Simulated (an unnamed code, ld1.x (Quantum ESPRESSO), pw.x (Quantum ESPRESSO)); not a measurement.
# Equation-of-state test of one RRKJ potential (silicon (Si))

Si, norm-conserving RRKJ (Kleinman–Bylander form), made with ld1.x (Quantum ESPRESSO) 7.5 (LDA (PW92), scalar-relativistic). Core [Ne], reference 3s2 3p1.75 (charge +0.25). Waves: 3p (bound): rc 2.30 bohr; 3s (bound): rc 1.80 bohr. Local part: the s channel. Core correction: none. rho0 = 0.005.

Atomic tests: cutoffs needed: 18 Ry and 40 Ry (the cutoffs (Ry, on a coarse ladder) from which the occupation-weighted sum of valence levels, in a spherical-Bessel basis at the reference potential, stays within 10 and 1 mRy of its value at 400 Ry); ghost test: no extra level below or beside the all-electron valence levels (p, s, d, f tested) (spherical-Bessel basis up to 400 Ry, 20 bohr box); largest excitation error: +42 meV (all-electron minus pseudo) for 3s2 3p0, out of 7 test configurations.

Crystal test: sc Si in pw.x 7.5, no spin, 13³ k-points, Fermi–Dirac smearing 0.01 Ry, cutoffs 50/200 Ry. The reference is all-electron LAPW (unnamed code) with the same functional, mesh and smearing; V0 and B0 come from Birch–Murnaghan fits to the pressures at five volumes. Errors are pseudo minus all-electron; Δ is the rms difference of the E(V) curves that follow from these fits, minima aligned, over ±6 % about the mean V0. Mesh and smearing are coarse, so the numbers serve the comparison and aren't converged zero-temperature values; the lattice is a test structure that the element need not adopt.

| V (Å³/atom) | P all-electron (GPa) | P pseudo (GPa) |
| --- | --- | --- |
| 14.919 | 6.32 | 16.02 |
| 15.311 | 3.01 | 11.96 |
| 15.704 | 0.11 | 8.37 |
| 16.097 | -2.43 | 5.21 |
| 16.489 | -4.66 | 2.42 |

All-electron: a0 = 2.505 Å (V0 = 15.72 Å³/atom), B0 = 108.0 GPa.

Pseudopotential: mean pressure error (GPa): +8.32. The pressure does not cross zero within the volumes sampled, so no fit is given. This is a poor potential for the solid.

Task: At the middle volume, how do free energy and pressure move when the wave cutoff is lowered (ecutrho kept at four times it)?

Result:

| cutoff (Ry) | shift of F (meV/atom) | shift of P (GPa) |
| --- | --- | --- |
| 22 | +73.7 | -0.99 |
| 30 | +28.1 | -0.97 |
| 40 | +2.1 | -0.20 |

The run at the middle volume (84 k-points, 6 iterations) took about 4.5 s on one core of a shared host (Neoverse-V1, 32 threads, 247 GiB, load 12).
